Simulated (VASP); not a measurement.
BeCd2S3:

```
Be Cd S
1.0
     6.23883    0.00000    0.00000
    -3.11941    5.40298    0.00000
     0.00000    0.00000    3.62283
Be Cd S
1 2 3
Direct
  0.00000 0.00000 0.50000
  0.33333 0.66667 0.50000
  0.66667 0.33333 0.50000
  0.00000 0.50000 0.00000
  0.50000 0.00000 0.00000
  0.50000 0.50000 0.00000
```

The cell was built by a generator and needn't be a form met in nature.

| Item | Value |
| --- | --- |
| Program | VASP 6.6.1 |
| Task | relaxation of cell and atoms |
| Functional | PBE |
| Potentials or basis | VASP PAW PBE potentials, release 64 (Be, Cd, S) |
| Cutoff | 520 eV |
| k mesh | 3 × 3 × 4 |
| Occupations | gaussian, width 0.15 eV |
| Spin | no spin polarisation |

At the start: pressure 11.0 GPa; volume 20.35 Å³/atom.

**Question.** How do energy, volume and symmetry change on relaxing?

**Answer.** Over 6 steps the energy falls by 104.2 meV/atom and the volume is 23.86 Å³/atom (+17.2 %); space group P6/mmm (No. 191, to 0.05 Å).

Step by step:
| step | energy change (eV) | largest force (eV/Å) | pressure (GPa) | volume (Å³) |
| --- | --- | --- | --- | --- |
| 1 | 0.0000 | 0.0000 | 10.98 | 122.12 |
| 2 | -0.5587 | 0.0000 | -1.85 | 148.45 |
| 3 | -0.6029 | 0.0000 | -0.04 | 141.86 |
| 4 | -0.6026 | 0.0000 | 0.29 | 141.44 |
| 5 | -0.6131 | 0.0000 | 0.24 | 141.97 |
| 6 | -0.6255 | 0.0000 | 0.22 | 143.16 |

Final structure:
```yaml
crystal:
  lattice:
    - [6.63415, 0.00000, 0.00000]
    - [-3.31707, 5.74534, 0.00000]
    - [0.00000, 0.00000, 3.75591]
  atoms:
    - { symbol: Be, position: [0.00000, 0.00000, 0.50000] }
    - { symbol: Cd, position: [0.33333, 0.66667, 0.50000] }
    - { symbol: Cd, position: [0.66667, 0.33333, 0.50000] }
    - { symbol: S, position: [0.00000, 0.50000, 0.00000] }
    - { symbol: S, position: [0.50000, 0.00000, 0.00000] }
    - { symbol: S, position: [0.50000, 0.50000, 0.00000] }
```

Caveat: the k mesh is coarse (spacing up to 0.43 Å⁻¹), so the values aren't converged; the volume moved by over 15 % at a fixed basis, so the end points are rough; the relaxation stopped at a loose force limit of 0.08 eV/Å, so its end isn't a converged minimum.

Cost: the PBE cell relaxation behind this (6 atoms in its input) took 44 s of wall time on one MPI rank of Intel Xeon Platinum 8488C (Sapphire Rapids). Launch command: `mpirun -np 1 vasp_std > vasp.out`. The host was shared, so the time is rough.
